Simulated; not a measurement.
Input

```yaml
crystal:
  lattice:
    - [-4.593255286, 4.590914998, 2.5438825787]
    - [4.590914998, -4.593255286, 2.5438825787]
    - [4.6030809292, 4.6030809292, -2.5481688205]
  atoms:
    - { symbol: Hg, position: [0.9999534417, 4.65583e-05, 0.0] }
    - { symbol: Hg, position: [0.7500465583, 0.2499534417, 0.5] }
hamiltonian:
  xc: rpbe
  pseudopotentials:
    kind: paw
    paw:
      Hg: "pseudopotentials/Hg.paw"
basis:
  ecutwfc: 420
  fft_grid_basis: typed
kpoints:
  mp_grid: { grid: [12, 12, 8], shift: [0, 0, 0] }
magnetization:
  spin_polarized: false
scf:
  occupations: { method: fermi_dirac, width: 0.1 }
output:
  write_density: true
  write_potential: true
  elf: true
  volumetric_format: npy
```

and its output:

```
Engine: dft, aarch64-unknown-linux-gnu
Pseudopotentials: kind: paw
Pseudopotential: Hg, paw, valence charge 20, recommended cutoff 420 eV (normal) 
Functional definition: RPBE
  parameter kappa = 0.804
  parameter beta = 0.06672455060314922
  exchange = rpbe_x(kappa = kappa, mu = beta*pi^2/3)
  correlation = pbe_c(beta = beta)
Crystal: 2 atoms, lattice volume = 215.033 Å³
Basis set: ecut = 420 eV, 4261 PW (Γ)
Bands: 24, of which v1, the nominal top of the filled ones, is band 20 counted from 1 (19 counted from 0)
Symmetry: 4 space group operations
Space group: C2/c (ITA 15), of the structure as read, at distance tolerance 6.0e-5 Å
k-points: 320 of 1152
Non-local potential: Hg, projectors of the file, l = 0: 3, l = 1: 2, l = 2: 2, l = 3: 1
PAW form: soft (Blöchl's): semilocal exchange-correlation on the pseudo side does not see the compensation charge
PAW frozen core: Hg, regenerated for the run's functional, and the local potential with it (the file was generated under x = pbe(κ = 0.804, μ = 0.2195149727645171), c = pbe(β = 0.06672455060314922))
PAW one-centre angular grid: Hg, 590 points (default); XC on 64 Gauss nodes
Initial density: superposition of atomic densities (neutral atoms: chi_scale 0, normalization atom), corrected by the library's trained network
Initial wavefunctions: pseudopotential atomic-orbital guess
Functional: x = rpbe, c = pbe(β = 0.06672455060314922)
SCF iter   1: F=—  HF=-27656.630107 eV  |F-HF|=—  |Δ(HF+E_count)|=         —  Δρ=1.09e-3  dr2=4.09e-3  ethr=1.77e-3  ⟨swp⟩=5.5  Hψ=32014  notcnv=0
SCF iter   2: F=—  HF=-27656.629529 eV  |F-HF|=—  |Δ(HF+E_count)|=   5.79e-4  Δρ=3.48e-4  dr2=4.41e-4  ethr=1.02e-5  ⟨swp⟩=2.0  Hψ=14044  notcnv=0
SCF iter   3: F=—  HF=-27656.629444 eV  |F-HF|=—  |Δ(HF+E_count)|=   8.45e-5  Δρ=1.50e-4  dr2=7.60e-5  ethr=1.10e-6  ⟨swp⟩=2.9  Hψ=11469  notcnv=0
SCF iter   4: F=—  HF=-27656.629399 eV  |F-HF|=—  |Δ(HF+E_count)|=   4.57e-5  Δρ=3.08e-5  dr2=3.14e-6  ethr=1.90e-7  ⟨swp⟩=2.0  Hψ=11520  notcnv=0
SCF iter   5: F=—  HF=-27656.629398 eV  |F-HF|=—  |Δ(HF+E_count)|=   3.34e-7  Δρ=8.81e-6  dr2=1.68e-7  ethr=7.84e-9  ⟨swp⟩=2.0  Hψ=11520  notcnv=0
SCF iter   6: F=-27656.629398 eV  HF=-27656.629398 eV  |F-HF|=1.22e-8  |Δ(HF+E_count)|=   2.40e-7  Δρ=1.62e-6  dr2=7.34e-9  ethr=2.50e-10  ⟨swp⟩=4.8  Hψ=21513  notcnv=0
SCF 1 converged in 6 iterations: F = -27656.629398 eV  dr2 = 7.34e-9
WARN: The input density's exchange-correlation potential varies sharply where the density is thin. Do not read a vacuum level from v_tot or v_xc, or from such a field of the output density. On a cell that repeats whose density bears no net charge and no dipole along the vacuum's axis use v_es (v_loc + v_h of the components); under efield.dipole_correction with no amplitude use v_es + v_field, which holds any external_charges[].barrier, or the levels of the report's work_function block, which leave it out; under a non-zero efield.amplitude the vacuum is tilted and has no level; on a cell that repeats and bears such a dipole with no correction it is tilted too, and efield.dipole_correction with no amplitude gives each side of its ramp a level where efield: is served; in a cell that repeats whose density bears a net charge (total_charge, or a fill off its count) it is curved and has none; of a slab under crystal.periodic whose density bears no net charge use v_es, which has a level on each side, short of where the two are joined; of another it falls or rises all the way out and has none; of a slab beside external_charges read slab_vacuum_level instead, which it has where they leave it neutral. The grid or the basis barely resolves most such structure, and the values can differ between equally converged runs; as a rule a tighter scf.convergence.dr2_threshold does not remove it. Where the density itself ripples (under the LDA too) a higher basis.ecutwfc lessens it. The files hold the spikes' plane waves up to the density's cutoff. Files: v_tot and the like, and their columns of v_z.tsv (output.write_potential); v_xc and the like, and their columns of v_comp_z.tsv (output.write_potential_components); where files of the output density stand in their place, no point of their own thin density is over the threshold below, and this is of outcome.potential() and, of a run that writes arrays (npy), the arrays of these names. Measured: with its Gaussian average of σ = 0.25 Å subtracted twice, the exchange-correlation potential is over 0.1 eV at 5188 of the grid points where the equally averaged density (valence and model cores) is under 1e-3 e/Å³, and 3.05 eV at the most among them, at an averaged density of 6.5e-4 e/Å³. See output.write_potential in the manual, Limitations
SCF converged after 6 iterations
Free energy (F): -27656.629398 eV
Harris-Foulkes:  -27656.629398 eV  (|F-HF|=1.22e-8)
Internal energy: -27656.629398 eV  (E = F + TS)
E sigma→0 (E₀):  -27656.629398 eV
Fermi energy:    -0.107169 eV
--- Per-component energies (eV) ---
  E_band       = -1325.425593
  E_kinetic    = 1211.593864
  E_local      = -9107.734903  (includes V_loc(G=0)·N_el)
  E_nonlocal   = 144.630097
  E_hartree    = 3920.177842
  E_xc         = -441.038626
  E_vxc        = -522.364787  (∫ρ·V_xc dr)
  E_paw        = -19922.099522  (= ΣΔE_a)
  E_vpaw       = -891.915063  (= ΣTr[D̂ρ^β])
  E_aug_tail   = 0.001896  (compensation charges beyond the density's cutoff)
  E_ewald      = -3462.045260
  E_core_change = -0.114787  (= ΣΔE_core)
  E_smearing   = -0.000000  (= −TS)
  E_closure    = 0.000000  (closes the sum)
  Σ components = -27656.629398   (vs F -27656.629398, Δ=0.00e0)
--- Band table (eV; the first three rows and the last of 320) ---
  k-point 0: bands = ["-113.7330", "-113.7330", "-62.2229", "-62.2229", "-62.2228", "-62.2228", "-62.2228", "-62.2228", "-5.7195", "-5.7010", "-5.7005", "-5.6913", "-5.6724", "-5.6723", "-5.6704", "-5.6704", "-5.6572", "-5.6361", "-3.1808", "-2.2017", "2.6684", "2.6777", "5.0217", "5.0244"]
  k-point 1: bands = ["-113.7330", "-113.7330", "-62.2229", "-62.2229", "-62.2228", "-62.2228", "-62.2228", "-62.2228", "-5.7174", "-5.7015", "-5.6987", "-5.6930", "-5.6734", "-5.6709", "-5.6697", "-5.6695", "-5.6584", "-5.6382", "-3.1489", "-2.2450", "2.6566", "2.7329", "4.4732", "4.7824"]
  k-point 2: bands = ["-113.7330", "-113.7330", "-62.2229", "-62.2229", "-62.2228", "-62.2228", "-62.2228", "-62.2228", "-5.7112", "-5.7025", "-5.6967", "-5.6935", "-5.6769", "-5.6687", "-5.6680", "-5.6669", "-5.6617", "-5.6437", "-3.0561", "-2.3656", "2.6678", "2.8965", "3.8699", "4.3839"]
  k-point 319: bands = ["-113.7330", "-113.7330", "-62.2229", "-62.2229", "-62.2228", "-62.2228", "-62.2228", "-62.2228", "-5.7043", "-5.7043", "-5.6759", "-5.6759", "-5.6733", "-5.6733", "-5.6719", "-5.6719", "-5.6696", "-5.6696", "-2.6596", "-2.6596", "1.7544", "1.7544", "4.7526", "4.7526"]
```

The run behind this (2 atoms in its input) needed 29 s (wall time) on 2 threads (processor not recorded). The program was a development build.
